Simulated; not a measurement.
TiO2, ZrO2, HfO2: one prototype (monoclinic HfO2 sites, P2_1/c), with Ti, Zr, Hf on the same site. Each was relaxed with r2SCAN in a plane-wave code, and the gaps are read on those cells (d direct, i indirect). All cells are spin-unpolarised, without nuclear motion, and some may be hypothetical.

**Question.** Order them by the HSE06 gap, smallest first (an overlap counts as negative).
A. TiO2
B. HfO2
C. ZrO2

**Answer.** A (3.84 eV), C (5.21 eV), B (5.69 eV).

**Question.** And by the lattice length a, shortest first.
A. HfO2
B. ZrO2
C. TiO2

**Answer.** C (4.803 Å), A (5.114 Å), B (5.154 Å).

**Question.** And by the mean ε∞ (r2SCAN), smallest first.
A. ZrO2
B. TiO2
C. HfO2

**Answer.** C (4.5), A (4.9), B (6.9).

No spin-orbit coupling is included; it can move band edges with weight on the heavy atoms by tenths of an eV.

The meshes of the hybrids are coarse, so their gaps aren't converged to the digits shown.

For a response run the program warns that the ground state's bands aren't all converged, so ε∞ carries an extra error.

Cost: 18 timed runs behind this (inputs of 12 atoms) needed 5.9 s to 2.7 min of wall time each (median 83 s), on one NVIDIA H100 GPU, with 2 threads of AMD EPYC 7R13 (Zen 3). The hosts were shared, so the times are rough. The program was a development build.
